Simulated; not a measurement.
# Structure optimisation: phosphorus, dhcp

Theory: DFT, PBE, plane waves (420 eV) with PAW, scalar-relativistic.

k-point mesh 13×13×4, Fermi-Dirac smearing 0.1 eV, no spin polarisation. Cell and atoms relax.

Starting structure:

```yaml
crystal:
  lattice:
    - [2.78185738, 0.0, 0.0]
    - [-1.39092869, 2.4091591608, 0.0]
    - [0.0, 0.0, 9.0855462031]
  atoms:
    - { symbol: P, position: [0.0, 0.0, 0.0] }
    - { symbol: P, position: [0.0, 0.0, 0.5] }
    - { symbol: P, position: [0.3333333333, 0.6666666667, 0.25] }
    - { symbol: P, position: [0.6666666667, 0.3333333333, 0.75] }
hamiltonian:
  xc: pbe
  pseudopotentials:
    kind: paw
    paw:
      P: "pseudopotentials/P.paw"
basis:
  ecutwfc: 420
  fft_grid_basis: typed
kpoints:
  mp_grid: { grid: [13, 13, 4], shift: [0, 0, 0] }
magnetization:
  spin_polarized: false
scf:
  occupations: { method: fermi_dirac, width: 0.1 }
relax:
  max_steps: 60
  f_tol: 0.01
  cell: {}
```

Task: What cell does the relaxation end in?

Result: P6_3/mmc with a = 2.631 Å, c = 9.823 Å (c/a = 3.734); 14.72 Å³ per atom against 15.22 at the start (-3.3 %).

Task: How much energy does the relaxation gain?

Result: 32.1 meV per atom.

Time and hardware: the PBE relaxation behind this (4 atoms in its input) took 42 s on one thread of Intel Xeon Platinum 8259CL (Skylake/Cascade Lake). The command was `dft run input.yaml --threads 1 --pin off --max-ram 3584MiB --backend cpu --events-out ev --progress --plain --runs-dir out`. The host was shared, so the time is rough. The program was a development build.
